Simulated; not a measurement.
**LaAs: equation of state**

The task here is to estimate one member of a computed series from the others.

Method: DFT PBE, scalar-relativistic.

## Starting point

It takes space group F-43m (No. 216, cubic). The conventional cell has a = 6.806 Å, b = 6.806 Å, c = 6.806 Å, α = 90.00°, β = 90.00°, γ = 90.00°. La (site symmetry -43m) is surrounded by 4 As at 2.95 Å. Around As (site symmetry -43m) lie 4 La at 2.95 Å.

As a file:

```
La As
1.0
     0.00000    3.40305    3.40305
     3.40305    0.00000    3.40305
     3.40305    3.40305    0.00000
La As
1 1
Direct
  0.00000 0.00000 0.00000
  0.25000 0.25000 0.25000
```

The cell was relaxed by PAW from a hypothetical start (zincblende type); it needn't be the stable phase of this composition.

Atoms are numbered in the order of the input: La1, As2.

The first run:

input.yaml

```yaml
crystal:
  lattice:
    - [0.0, 3.3453587103, 3.3453587103]
    - [3.3453587103, 0.0, 3.3453587103]
    - [3.3453587103, 3.3453587103, 0.0]
  atoms:
    - { symbol: La, position: [0.0, 0.0, 0.0] }
    - { symbol: As, position: [0.25, 0.25, 0.25] }
kpoints:
  mp_grid: { grid: [10, 10, 10] }
scf:
  occupations: { method: fermi_dirac, width: 0.03 }
hamiltonian:
  xc: pbe
  pseudopotentials: { kind: all_electron, lapw: { basis_error: 0.0005 } }
output:
  forces: true
  stress: true
  eigenvalues: true
```

Launch:

```sh
$ dft run input.yaml --threads 1 --pin off --max-ram 2048MiB --backend cpu --events-out ev --progress --plain --runs-dir out
```

Among the steps run: Volume × 0.95, LAPW; Volume × 0.95, PAW; Volume × 0.95, crystal datasets; Volume × 0.975, LAPW; Volume × 0.975, PAW; Volume × 1.025, LAPW; Volume × 1.025, PAW; Volume × 1.05, LAPW; Volume × 1.05, PAW; Volume × 1.05, crystal datasets.

One of the session's tables, all rows but one given; the rest of the session is left out.

It belongs to the step «Fits». 

```
          method  volume (Å³/atom)  gap on the k mesh (eV)
            LAPW            37.439                       ?
            LAPW            38.425                    1.44
            LAPW            39.410                    1.45
            LAPW            40.395                    1.47
            LAPW            41.380                    1.49
             PAW            37.439                    1.42
             PAW            38.425                    1.44
             PAW            39.410                    1.45
             PAW            40.395                    1.47
             PAW            41.380                    1.49
crystal datasets            37.439                    1.42
crystal datasets            39.410                    1.45
crystal datasets            41.380                    1.49
```

Q: Estimate the row for LAPW, 37.439 from the others.

As computed: gap on the k mesh (eV): 1.41. In the column «gap on the k mesh (eV)» it is the lowest.

Limits of these values: Warnings in the runs' records: gradients without spin orbit, crystal datasets made.

Timing: 13 timed runs behind this (inputs of 2 atoms) needed 8.5 to 45 s of wall time each (median 28 s), on one thread of Arm Neoverse V2. The hosts were shared with other jobs. The program was a development build.
